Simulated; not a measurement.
Trial structure of LiNbO, not yet relaxed:

```
CELL_PARAMETERS angstrom
3.52338 0.00000 0.00000
-1.76169 3.05134 0.00000
0.00000 0.00000 3.78118
ATOMIC_POSITIONS crystal
Li 0.66667 0.33333 0.00000
Nb 0.33333 0.66667 0.50000
O 0.00000 0.00000 0.50000
```

Level of theory: DFT PBE, scalar-relativistic, plane waves, PAW. Settings: cutoff 420 eV, Γ-centred mesh 6×6×4 on the computed 3-atom cell, Gaussian smearing of 0.10 eV; no spin polarisation.

Energies over the elements count from the elements' standard structures at the same level (O₂ as a molecule), with no fitted energy shifts.

Problem. Estimate its pressure, forces and energy as it stands.

Solution. The pressure is 2.9 GPa (the mean over three directions, positive in compression), the largest force is 0.00 eV/Å (symmetry fixes the atoms), and the energy is −0.66 eV/atom against the elements. The shortest distance is 2.03 Å.

Problem. How much does it gain on relaxing, and where does it end?

Solution. Relaxing gains about 0.12 eV/atom (the start's value is from the coarse mesh, so the gain is rough) in 22 ionic steps and ends at −0.79 eV/atom on the finer mesh. The symmetry stays P-6m2 (No. 187). The volume per atom grows by 27.6 %, from 13.6 to 17.3 Å³. The shortest distance goes from 2.03 Å (Nb–O) to 1.98 Å (Nb–O). The ratio c/a of the conventional cell changes by a factor of 1.39. Conventional cell: a = 3.426 Å, c = 5.101 Å. Li has 6 Nb at 3.23 Å, 6 O at 3.23 Å and 6 Li at 3.43 Å; Nb is surrounded by 3 O at 1.98 Å, 6 Li at 3.23 Å and 6 Nb at 3.43 Å; around O lie 3 Nb at 1.98 Å and 6 Li at 3.23 Å.

The last run used an 18×18×10 mesh (in the run's order of axes) for its 3-atom cell and Gaussian smearing of 0.10 eV. The cell is a metal run without spin; a magnetic state may lie lower. The relaxation can't lower the symmetry of the start. Symmetry constrained the relaxation, so the result can be a saddle point. Another cell of LiNbO relaxed alike, in P4/mmm, lies 0.58 eV/atom lower, so this cell isn't the stable form at this level.

Wall time of the runs with 3 atoms in the input, where recorded: PBE single point (2 runs), 2.6 to 4.3 s each; PBE cell relaxation (3 runs), 72 s to 7.1 min each. They ran on one thread of Intel Xeon Platinum 8259CL (Skylake/Cascade Lake). Launch command: `dft run input.yaml --threads 1 --pin off --max-ram 2560MiB --backend cpu --events-out ev --progress --plain --runs-dir out`. Each time covers all that its run computed. The hosts were shared with other jobs. The program was a development build.
